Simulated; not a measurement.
B started on a Zr site and a Sr vacancy, 3.58 Å apart on the ideal sites in cubic perovskite SrZrO3, 39 atoms, charge 0

All numbers below come from DFT, PBEsol, PAW, plane waves.

Command:

```sh
dft run in.yaml --threads 8 --pin off --max-ram 118750MiB --runs-dir r --events-out ev --progress --plain --backend cuda --devices 0,
```

The input less its lattice and atoms (starting moments on atoms near the defect: 1 μB in all):

```yaml
crystal:
  symmetry: { detect: false }
kpoints:
  mp_grid: { grid: [1, 1, 1], shift: [0.25, 0.25, 0.25] }
hamiltonian:
  xc: pbesol
magnetization:
  spin_polarized: true
scf:
  occupations: { method: fermi_dirac, width: 0.01 }
relax:
  f_tol: 0.03
  max_steps: 80
  escape_saddle: false
  adjacent_minimum: "off"
output:
  forces: true
  eigenvalues: true
  populations: true
```

Start:

```xyz
39
Lattice="8.2600 0.0000 0.0000 0.0000 8.2600 0.0000 0.0000 0.0000 8.2600" Properties=species:S:1:pos:R:3 pbc="T T T"
Sr    8.2504    0.0031    4.1539
Sr    0.0196    4.1486    0.0012
Sr    0.0015    4.1275    4.1539
Sr    4.1511    8.2566    0.0207
Sr    4.1222    0.0299    4.1170
Sr    4.1302    4.1495    8.2525
Sr    4.1248    4.1496    4.1532
B     2.0985    2.0611    2.0314
Zr    2.0944    2.0592    6.1767
Zr    2.0688    6.1581    2.0506
Zr    2.0487    6.2047    6.2030
Zr    6.1697    2.0188    2.0609
Zr    6.1817    2.0846    6.1977
Zr    6.1916    6.1883    2.0380
Zr    6.1782    6.1959    6.1714
O     2.0686    2.0787    0.0116
O     2.0429    2.0958    4.1393
O     2.0497    6.1886    0.0013
O     2.0747    6.1876    4.1385
O     6.1988    2.0596    8.2590
O     6.1890    2.0929    4.1441
O     6.1800    6.2014    8.2537
O     6.1851    6.2132    4.1172
O     8.2238    2.0413    2.0544
O     8.2474    2.0669    6.1683
O     8.2413    6.1886    2.0759
O     8.2497    6.1669    6.2196
O     4.1217    2.0619    2.0688
O     4.1333    2.0501    6.1832
O     4.1361    6.1753    2.0591
O     4.1324    6.2090    6.2072
O     2.0762    0.0192    2.0513
O     2.0549    8.2471    6.2093
O     2.0377    4.1299    2.0227
O     2.0637    4.1377    6.2030
O     6.2370    0.0392    2.0498
O     6.1938    0.0182    6.1841
O     6.1677    4.1233    2.0722
O     6.1963    4.1654    6.1621
```

Steps:

| step | energy less the first (eV) | largest force component (eV/Å) |
| --- | --- | --- |
| start | 0.000 | 2.925 |
| 1 | -2.298 | 1.761 |
| 2 | -3.193 | 1.076 |
| 3 | -3.685 | 1.497 |
| 4 | -4.463 | 1.483 |
| 5 | -5.187 | 1.740 |
| 6 | -6.029 | 1.582 |
| 7 | -6.756 | 0.617 |
| 8 | -7.200 | 1.082 |
| 9 | -7.495 | 0.309 |
| 10 | -7.640 | 0.850 |
| 11 | -7.857 | 0.198 |
| 12 | -7.899 | 0.496 |
| 13 | -8.022 | 0.413 |
| 14 | -8.071 | 0.137 |
| 15 | -8.081 | 0.091 |
| 16 | -8.090 | 0.082 |
| 17 | -8.100 | 0.079 |
| 18 | -8.103 | 0.139 |
| 19 | -8.109 | 0.107 |
| 20 | -8.110 | 0.169 |
| 21 | -8.113 | 0.051 |
| 22 | -8.114 | 0.038 |
| 23 | -8.114 | 0.077 |
| 24 | -8.117 | 0.040 |
| 25 | -8.121 | 0.044 |
| 26 | -8.132 | 0.122 |
| 27 | -8.142 | 0.154 |
| 28 | -8.151 | 0.110 |
| 29 | -8.168 | 0.068 |
| 30 | -8.169 | 0.180 |
| 31 | -8.177 | 0.045 |
| 32 | -8.178 | 0.060 |
| 33 | -8.179 | 0.029 |

A structure on the way, about -3.19 eV from the start:

```
Sr B Zr O
1.0
     8.26000    0.00000    0.00000
     0.00000    8.26000    0.00000
     0.00000    0.00000    8.26000
Sr B Zr O
7 1 7 24
Cartesian
  0.0602 0.1010 3.9489
  0.0967 3.9384 0.1061
  0.0629 4.0668 4.0617
  3.9831 0.0449 0.0959
  4.0770 0.0442 4.0572
  4.0884 4.0969 8.2346
  4.1013 4.1108 4.1957
  2.1937 2.0841 2.0198
  2.0426 2.0502 6.2366
  2.0386 6.2194 2.0489
  2.0273 6.2138 6.2120
  6.2203 2.0465 2.0326
  6.2109 2.0431 6.2017
  6.2137 6.2091 2.0374
  6.1937 6.2042 6.1995
  2.1759 2.1488 0.3113
  2.1341 2.1168 3.9970
  2.1830 6.0605 0.0224
  2.1199 6.1817 4.1110
  6.0352 2.2170 0.0075
  6.1606 2.1308 4.0959
  6.0164 6.0507 0.0028
  6.1314 6.1834 4.1168
  0.2319 2.1574 2.1509
  0.0161 2.2042 6.0398
  0.0163 6.0593 2.2022
  8.2556 6.0045 6.0361
  3.9359 2.1393 2.1033
  4.1019 2.0790 6.1766
  4.1000 6.1807 2.1125
  4.1052 6.1772 6.1721
  2.1545 0.3268 2.1411
  2.1847 0.0183 6.0587
  2.1619 3.9843 2.1049
  2.1035 4.1063 6.2064
  6.0568 0.0219 2.1952
  6.0322 0.0074 6.0165
  6.1383 4.1250 2.1170
  6.1316 4.1185 6.1311
```

End:

```xyz
39
Lattice="8.2600 0.0000 0.0000 0.0000 8.2600 0.0000 0.0000 0.0000 8.2600" Properties=species:S:1:pos:R:3 pbc="T T T"
Sr    0.0903    0.3741    4.1138
Sr    8.1227    3.9001    0.1506
Sr    0.2058    4.2649    4.1068
Sr    4.2315    8.0191    8.0770
Sr    4.1636    0.0278    4.1713
Sr    4.0681    4.0984    0.1341
Sr    4.2701    4.3168    4.1798
B     2.5966    1.4982    1.2404
Zr    2.0472    2.1265    6.3516
Zr    1.9830    6.4366    1.9747
Zr    2.0329    6.2076    6.1586
Zr    6.0830    2.0391    2.1164
Zr    6.1453    2.0685    6.2348
Zr    6.2676    6.1843    2.0574
Zr    6.3034    6.1702    6.1976
O     1.9601    2.2942    0.2680
O     2.2353    1.5147    4.4451
O     2.4251    6.1444    8.1908
O     1.6763    6.6084    4.0739
O     6.3566    2.0691    0.0600
O     5.6171    2.1833    4.1803
O     5.9067    6.2405    8.2593
O     6.4336    5.8229    4.1188
O     7.9664    2.4012    2.5629
O     8.2228    2.3852    6.0206
O     0.0287    5.7665    1.8538
O     0.0243    5.7044    6.3802
O     3.9045    1.7999    1.5896
O     4.0963    1.8563    6.6732
O     4.0961    6.4343    2.3366
O     4.1206    6.4039    5.8693
O     2.0898    0.2671    1.6330
O     1.9187    0.0389    6.3192
O     2.6683    4.5481    2.2781
O     2.3209    4.1191    5.8588
O     6.1937    8.2202    2.3942
O     6.2951    8.2447    5.9171
O     5.8054    4.1345    1.9242
O     5.8393    4.1196    6.3659
```

The run converged.

Time: 71 s of wall time on one NVIDIA GB300 with 8 processor threads, on a host shared with other runs; peak host memory 1.8 GiB.

Task: How much energy did the relaxation gain, and which atom moved most?

Result: 8.18 eV in 33 steps, from a start with small random displacements (the gain also holds any tilting of the ideal host); atom 8 (B) moved 1.09 Å, the median atom 0.36 Å (drift of the whole cell removed).

The moment started at 1 μB and ended at 3.0 μB; no other spin state is shown. The one k point has no symmetry partners, which can distort the end along one axis.
